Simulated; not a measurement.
# Na₃CuSb₃: from a trial structure to a relaxed crystal

Level of theory: DFT PBE, scalar-relativistic, plane waves, PAW. Cutoff 420 eV, Γ-centred k mesh, Gaussian smearing, no spin polarisation in the final step.

This is the end of a relaxation of cell and atoms.

```
Na Cu Sb
1.0
     5.95574    0.00000    0.00000
     0.00000    5.95574    0.00000
     0.00000    0.00000    5.95574
Na Cu Sb
3 1 3
Cartesian
  2.9779 0.0000 0.0000
  0.0000 2.9779 0.0000
  0.0000 0.0000 2.9779
  0.0000 0.0000 0.0000
  0.0000 2.9779 2.9779
  2.9779 0.0000 2.9779
  2.9779 2.9779 0.0000
```

Energies over the elements count from the elements' standard structures at the same level, with no empirical corrections.

What space group does it have?

Pm-3m (No. 221). Conventional cell: a = 5.956 Å. Na has 2 Cu at 2.98 Å and 4 Sb at 2.98 Å; Cu has 6 Na at 2.98 Å; Sb is coordinated by 4 Na at 2.98 Å.

How far does it lie from the elements in energy?

0.52 eV/atom.

Is it a metal?

Yes, bands cross the Fermi level on the 6×6×6 mesh.

The final run used a 6×6×6 mesh on its 7-atom cell and 0.10 eV smearing. For metals, differences of a few meV/atom aren't resolved. Spin–orbit coupling is left out. The cell came from a trial start, so Na₃CuSb₃ may not exist in this structure.

Cost: 3 runs of about 1.5 core-minutes in all, on Arm Neoverse V1 (shared hosts).